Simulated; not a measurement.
# Calculated with an electronic-structure code: RbSnSb, settings compared

The input file (plane waves):

```yaml
crystal:
  lattice:
    - [2.25730109, 3.87127537, -0.04493345]
    - [-2.29204145, 3.89133211, -0.00480386]
    - [-0.12122703, -0.08674762, 13.6399735]
  atoms:
    - { symbol: Rb, position: [0.19057, 0.420257, 0.682678] }
    - { symbol: Rb, position: [0.645841, 0.66354, 0.225806] }
    - { symbol: Sn, position: [0.981332, 0.054571, 0.998412] }
    - { symbol: Sn, position: [0.044601, 0.017201, 0.519639] }
    - { symbol: Sb, position: [0.359713, 0.316187, 0.37028] }
    - { symbol: Sb, position: [0.719663, 0.557746, 0.911947] }
kpoints:
  mp_grid: { grid: [5, 5, 2], shift: [0.5, 0.0, 0.0] }
magnetization:
  spin_polarized: false
scf:
  occupations: { method: cold, width: 0.0816 }
hamiltonian:
  pseudopotentials: { kind: paw }
  xc: pbesol
basis:
  ecutwfc: 420
output:
  forces: true
  stress: true
  eigenvalues: true
  write_density: true
  write_potential: true
  elf: true
  volumetric_format: npy
```

Run with:

```bash
dft run input.yaml --threads 1 --pin off --max-ram 2560MiB --backend cpu --events-out ev --progress --plain --runs-dir out
```

Origin of the cell: a known structure type with other elements, at an estimated volume, so it need not be a known compound.

Output of this run (shortened):

```
Pseudopotentials: kind: paw
Pseudopotential: Rb, paw, valence charge 9, recommended cutoff 420 eV (normal), Rb.paw
Pseudopotential: Sn, paw, valence charge 14, recommended cutoff 420 eV (normal), Sn.paw
Pseudopotential: Sb, paw, valence charge 15, recommended cutoff 420 eV (normal), Sb.paw
Functional definition: PBEsol
  exchange = pbesol_x
  correlation = pbesol_c
Crystal: 6 atoms, lattice volume = 240.813 Å³
Basis set: ecut = 420 eV, 4715 PW (Γ), exchange–correlation on 60×64×192 points (8 copies of the dense FFT grid, shifted against one another)
Bands: 46, of which v1, the nominal top of the filled ones, is band 38 counted from 1 (37 counted from 0)
Symmetry: 1 space group operations
Space group: P1 (ITA 1), of the structure as read, at distance tolerance 6.2e-5 Å
k-points: 26 of 50 (time reversal used)
[… 8 lines left out …]
Initial density: superposition of atomic densities (neutral atoms: chi_scale 0, normalization atom), corrected by the library's trained network
Functional: x = pbesol(κ = 0.804, μ = 0.123457), c = pbesol(β = 0.046)
SCF iter   1: F=—  HF=-31147.954853 eV  Δρ=2.82e-3  dr2=4.05e-2
SCF iter   2: F=—  HF=-31147.957087 eV  S|Δr|=    0.00e0  Δρ=2.18e-3  dr2=3.71e-2  defer=71
SCF iter   3: F=—  HF=-31147.950508 eV  S|Δr|=    0.00e0  Δρ=6.62e-4  dr2=1.04e-2  defer=71
SCF iter   4: F=—  HF=-31147.949766 eV  S|Δr|=    0.00e0  Δρ=3.46e-4  dr2=6.22e-4  defer=71
SCF iter   5: F=—  HF=-31147.949632 eV  S|Δr|=    0.00e0  Δρ=8.51e-5  dr2=5.58e-5  defer=71
SCF iter   6: F=—  HF=-31147.949799 eV  S|Δr|=    0.00e0  Δρ=2.64e-5  dr2=5.75e-6  defer=33
SCF iter   7: F=—  HF=-31147.949799 eV  S|Δr|=    0.00e0  Δρ=9.10e-6  dr2=6.04e-7  defer=33
SCF iter   8: F=-31147.949799 eV  HF=-31147.949799 eV  S|Δr|=    0.00e0  Δρ=2.56e-6  dr2=2.51e-8
SCF 1 converged in 8 iterations: F = -31147.949799 eV  dr2 = 2.51e-8
SCF converged after 8 iterations
Stability not checked: this state was not tested for a lower state beside it, because cold or Methfessel-Paxton smearing, or corrected tetrahedra, fill the levels in a way that the test cannot read (fill_not_monotonic; […]
Free energy (F): -31147.949799 eV
Harris-Foulkes:  -31147.949799 eV  (|F-HF|=7.85e-9)
Internal energy: -31147.949989 eV  (E = F + TS)
E sigma→0 (E₀):  -31147.949863 eV
Entropy (-TS):   0.000190 eV (0.032 meV/atom)
Fermi energy:    6.127820 eV
--- Per-component energies (eV) ---
  E_band       = -877.524623
  E_kinetic    = 1176.819991
  E_local      = -7938.148967  (includes V_loc(G=0)·N_el)
  E_nonlocal   = 1017.630384
  E_hartree    = 3648.834036
  E_xc         = -1291.715217
  E_vxc        = -659.070855  (∫ρ·V_xc dr)
  E_paw        = -22267.004826  (= ΣΔE_a)
  E_vpaw       = -1772.425404  (= ΣTr[D̂ρ^β])
  E_aug_tail   = -0.000007  (compensation charges beyond the density's cutoff)
  E_ewald      = -5495.846118
  E_core_change = 1.480735  (= ΣΔE_core)
  E_smearing   = 0.000190  (= −TS)
  Σ components = -31147.949799   (vs F -31147.949799, Δ=0.00e0)
--- Forces (eV/Å), atoms counted from 1 ---
  atom   1  Rb     0.195200     0.426438     1.215138
  atom   2  Rb     0.107924     0.229082    -0.978985
  atom   3  Sn     6.003376    -3.417371     4.056961
  atom   4  Sn    -0.028308    -0.510691    -3.497986
  atom   5  Sb    -0.188611    -0.059700     3.348719
  atom   6  Sb    -6.089591     3.332239    -4.143868
  max |Σ_I F_I| component: 2.16e-5 eV/Å
--- Stress (GPa, compression-positive) ---
        5.105164      -4.464900       4.573327
       -4.464900       2.605063      -2.645384
        4.573327      -2.645384       0.551885
  P = ⅓ Tr σ = 2.7540 GPa (27.540 kbar)
```

The same input was run again with these changes:

1. `kpoints.mp_grid.grid` [5, 5, 2] → [4, 4, 2]; `scf.lower_state_search` default → light
2. `kpoints.mp_grid.grid` [5, 5, 2] → [3, 3, 1]; `scf.occupations.width` 0.0816 → default; `scf.occupations.method` cold → tetrahedron; `scf.n_extra_bands` default → 2
3. `scf.occupations.width` 0.0816 → 0.15; `scf.mixing.algorithm` default → broyden; `scf.mixing.beta` default → 0.05; `accuracy` default → high
4. `basis.ecutwfc` 420 → "40.4 Ry"; `scf.convergence.dr2_threshold` default → 1.0e-05; `kpoints.mp_grid.shift` [0.5, 0.0, 0.0] → [0.5, 0.5, 0.5]

| run | end | SCF iterations | P (GPa) | max force component (eV/Å) | moment (μB) | ΔE(σ→0) (meV/atom) |
| --- | --- | --- | --- | --- | --- | --- |
| base | converged | 8 | 2.75 | 6.090 | – | 0 |
| 1 | converged | 8 | 2.74 | 6.096 | – | -2.45 |
| 2 | converged | 9 | 2.71 | 6.153 | – | -9.76 |
| 3 | converged | 20 | 2.75 | 6.083 | – | -0.09 |
| 4 | converged | 6 | 2.72 | 6.117 | – | -1.20 |

Energies are compared only where functional, datasets, charge and starting cell are the same.

Not properties of the system: run 2 (too coarse or loose: `kpoints.mp_grid.grid` = [3, 3, 1], `scf.n_extra_bands` = 2).

Caveats of the base run: no spin-orbit coupling, though heavy elements are present; the given cell is far from equilibrium, with atoms too close or a volume far off; the k mesh is coarse if the cell is a metal.

Run 2: forces and stress under tetrahedra may miss the slope of the energy.
Run 4: the SCF threshold is loose for forces.

The base run ran for 30 s on 1 thread of Arm Neoverse V2 (shared host), peak memory 0.53 GiB, from the program's own first density.
